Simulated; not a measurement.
Computed with DFT PBE, scalar-relativistic, plane waves, PAW. All cells share a 420 eV cutoff and Γ-centred k meshes spaced about 0.3 Å⁻¹ or finer (0.25 for metals, 2π included). No spin polarisation.

Temperature and zero-point effects are left out.

Two forms of Nb2PdSe5 were relaxed alike.

A. Space group I4/mmm (No. 139), tetragonal, a = 4.667 Å, c = 13.437 Å. Nb has 8 Se at 2.73–2.79 Å, 1 Pd at 3.30 Å, 4 Nb at 3.30 Å and 1 Se at 3.42 Å; Pd has 8 Se at 3.00 Å, 4 Se at 3.30 Å and 2 Nb at 3.30 Å; Se on a site of symmetry 4/mmm has 8 Se at 3.00 Å, 4 Pd at 3.30 Å and 2 Nb at 3.42 Å; Se on a site of symmetry 2mm has 4 Nb at 2.73–2.79 Å, 3 Se at 2.93–3.00 Å, 2 Pd at 3.00 Å and 4 Se at 3.30 Å.

B. Space group P31m (No. 157), trigonal, a = 6.886 Å, c = 7.062 Å. Nb is surrounded by 1 Se at 2.29 Å and 3 Se at 2.51 Å; Pd has 3 Se at 2.47 Å; Se on a site of symmetry 3 has 1 Nb at 2.29 Å; Se on a site of symmetry m has 1 Pd at 2.47 Å and 2 Nb at 2.51 Å.

Task: Which is lower in energy, and by how much?

Result: B is lower, by 62 meV/atom. A has space group I4/mmm (No. 139), 18.3 Å³/atom and no gap on its mesh; B has space group P31m (No. 157), 36.3 Å³/atom and a gap of 0.68 eV. Counting Se atoms around Nb and Pd (those within 1.25 times the shortest such distance or 1.15 times the sum of covalent radii, 1.27 where that leaves under three; a plus sign parts nearer from farther groups), A has Nb 8, Pd 8+4 and B has Nb 1+3, Pd 3. Both come from trial cells of a structure search.

No dispersion correction is applied, so the spacing and binding between layers, chains or molecules are poorly described (P31m), and this can change margins and order among such cells. Kohn–Sham gaps at this level usually fall short of measured ones. Trial moments fell under 0.15 μB along the way in I4/mmm; another start might hold them. With atoms moved at random, B went lower on a coarse mesh, which no converged run confirmed. Other cells relaxed within their symmetry can be saddle points.

Wall time of the runs with 8 atoms in the input, where recorded: PBE single point (2 runs), 71 to 72 s each; PBE cell relaxation (2 runs), 5.2 to 5.7 min each. They ran on one thread of Intel Xeon Platinum 8375C (Ice Lake). Launch command: `dft run input.yaml --threads 1 --pin off --max-ram 2560MiB --backend cpu --events-out ev --progress --plain --runs-dir out`. This isn't a like-for-like benchmark. The hosts were shared, and the program was a development build.
